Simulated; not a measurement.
The calculation used an electronic-structure code, DFT PBE, scalar-relativistic, plane waves, PAW. All cells share a 420 eV cutoff and Γ-centred k meshes spaced at most about 0.3 Å⁻¹ (2π included). No spin polarisation.

All energies are static (0 K, no zero-point motion).

Two forms of BeCd2S3 were relaxed alike.

A.

```
CELL_PARAMETERS angstrom
5.90631 -3.41622 0.00000
5.90631 3.41622 0.00000
0.00000 0.00000 6.35261
ATOMIC_POSITIONS crystal
Be 0.15282 0.84718 0.50152
Be 0.84718 0.15282 0.00153
Cd 0.83261 0.48539 0.50449
Cd 0.16739 0.51461 0.00449
Cd 0.51461 0.16739 0.50449
Cd 0.48539 0.83261 0.00449
S 0.45634 0.83547 0.40644
S 0.16453 0.54366 0.40644
S 0.87811 0.12189 0.34212
S 0.83547 0.45634 0.90644
S 0.54366 0.16453 0.90644
S 0.12189 0.87811 0.84211
```

B.

```
CELL_PARAMETERS angstrom
3.38104 -5.96569 0.00000
3.38104 5.96569 0.00000
-2.05158 0.00000 6.35742
ATOMIC_POSITIONS crystal
Be 0.07192 0.92066 0.49370
Be 0.92066 0.07192 0.99370
Cd 0.40939 0.58100 0.49835
Cd 0.76345 0.24304 0.49944
Cd 0.58100 0.40939 0.99835
Cd 0.24304 0.76345 0.99944
S 0.75304 0.58245 0.39674
S 0.03873 0.16058 0.33874
S 0.33730 0.88843 0.39804
S 0.58245 0.75304 0.89674
S 0.16058 0.03873 0.83874
S 0.88843 0.33730 0.89804
```

Question: Which is lower in energy, and by how much?

Answer: A is lower, by 16 meV/atom. A has Be and Cd ordered on wurtzite sites, space group Cmc2_1 (No. 36), 21.4 Å³/atom and a gap of 1.97 eV on its mesh; B has Be and Cd ordered on zinc blende sites, space group Cc (No. 9), 21.4 Å³/atom and a gap of 1.82 eV. Counting S atoms around Be and Cd (those within 1.25 times the shortest such distance or 1.15 times the sum of covalent radii), A and B both have Be 4, Cd 4. Both come from invented guesses.

Kohn–Sham gaps at this level usually fall short of measured ones. Cells relaxed within their symmetry can be saddle points.
